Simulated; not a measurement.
Level of theory: DFT PBE, scalar-relativistic, plane waves, PAW. Plane waves to 420 eV, an 18×18×6 mesh through Γ for the 3-atom cell and 0.10 eV Gaussian smearing; no spin polarisation.

The zero of energy is the elements' standard structures at the same level; no fitted shifts are applied. The references include crystalline Hg.

**Question.** Give a relaxed trial structure of a trigonal metal made of Hg and Na, with a formation energy near −0.16 eV/atom and about 27 Å³ per atom, in a cell of 3 atoms.

**Answer.** NaHg2, space group P-3m1 (No. 164). Na has 6 Hg at 3.21 Å and 6 Na at 3.55 Å; Hg is surrounded by 3 Na at 3.21 Å, 3 Hg at 3.27 Å and 6 Hg at 3.55 Å.

```yaml
crystal:
  lattice:
    - [3.54808, 0.00000, 0.00000]
    - [-1.77404, 3.07273, 0.00000]
    - [0.00000, 0.00000, 7.47765]
  atoms:
    - { symbol: Na, position: [0.00000, 0.00000, 0.00000] }
    - { symbol: Hg, position: [0.33333, 0.66667, 0.67021] }
    - { symbol: Hg, position: [0.66667, 0.33333, 0.32979] }
```

- Volume per atom: 27.17 Å³
- Density: 8.64 g/cm³
- Formation energy: −0.16 eV/atom
- Gap on the 18×18×6 mesh of the 3-atom cell: 0 eV (a metal)

It was reached by relaxing an invented guess, and it needn't be the stable form of this composition. The answer needn't be unique; the calculation gave this one.

Spin–orbit coupling, which can matter for Hg, is left out. Symmetry constrained the relaxation, so the result can be a saddle point.

Wall-clock times with 3 atoms in the input, where recorded: PBE single point, 2.2 s; PBE cell relaxation (2 runs), 43 s to 3.3 min each. They ran on one thread of Arm Neoverse V2. Launch command: `dft run input.yaml --threads 1 --pin off --max-ram 2048MiB --backend cpu --events-out ev --progress --plain --runs-dir out`. The times give a sense of scale, and aren't a controlled comparison. The hosts were shared, and the program was a development build.
